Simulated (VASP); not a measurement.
# LiH: how does this run end? (dipole of a molecule)

LiH, molecule in box, 2 atoms in the cell. r2SCAN; PAW potentials Li_sv, H (PBE set).

INCAR:
```
SYSTEM = LiH
PREC = Accurate
ENCUT = 650
EDIFF = 1E-6
ISMEAR = 0
SIGMA = 0.01
LREAL = .False.
LASPH = .True.
ALGO = Normal
NELM = 120
LWAVE = .False.
LCHARG = .False.
METAGGA = R2SCAN
LMIXTAU = .True.
ISYM = 0
IDIPOL = 4
DIPOL = 0.5 0.5 0.5
LDIPOL = .True.
LVHAR = .True.
```

KPOINTS:
```
Automatic mesh
0
Gamma
  1 1 1
  0 0 0
```

POSCAR:
```
LiH
1.0
    3.6000000000      0.0000000000      0.0000000000
    0.0000000000      3.6000000000      0.0000000000
    0.0000000000      0.0000000000      3.6000000000
Li H
1 1
Direct
    0.4999998018      0.5000001170      0.2770921816
    0.5000001982      0.4999998830      0.7229078184
```

Commands:
```
cat potpaw_PBE.64/Li_sv/POTCAR potpaw_PBE.64/H/POTCAR > POTCAR
mpirun -np 4 vasp_gam > vasp.out
```

## Answer

The run ends normally, but its results are wrong: dipole moment 3.621 in place of 5.877 D; HOMO under the vacuum level 8.076 in place of 4.486 eV; forces off by up to 0.997 eV/Å.

Cause: box far too small (2 Å between images). The molecule overlaps its periodic images.

Vacuum between images (Å): 2 becomes 10.

Changes that mend it:
```
(POSCAR)
-    3.6000000000      0.0000000000      0.0000000000
-    0.0000000000      3.6000000000      0.0000000000
-    0.0000000000      0.0000000000      3.6000000000
+   11.6000000000      0.0000000000      0.0000000000
+    0.0000000000     11.6000000000      0.0000000000
+    0.0000000000      0.0000000000     11.6000000000
-    0.4999998018      0.5000001170      0.2770921816
-    0.5000001982      0.4999998830      0.7229078184
+    0.4999999385      0.5000000363      0.4308217115
+    0.5000000615      0.4999999637      0.5691782885
```

The working inputs serve as the yardstick here. Their own meshes and cutoffs needn't be converged.

Run times: 3 timed runs behind this (inputs of 2 atoms) took 11 s to 77 min of wall time each, on 4 MPI ranks of Intel Xeon Platinum 8259CL (Skylake/Cascade Lake). Among them: r2SCAN relaxation, 77 min. The hosts were shared with other jobs.
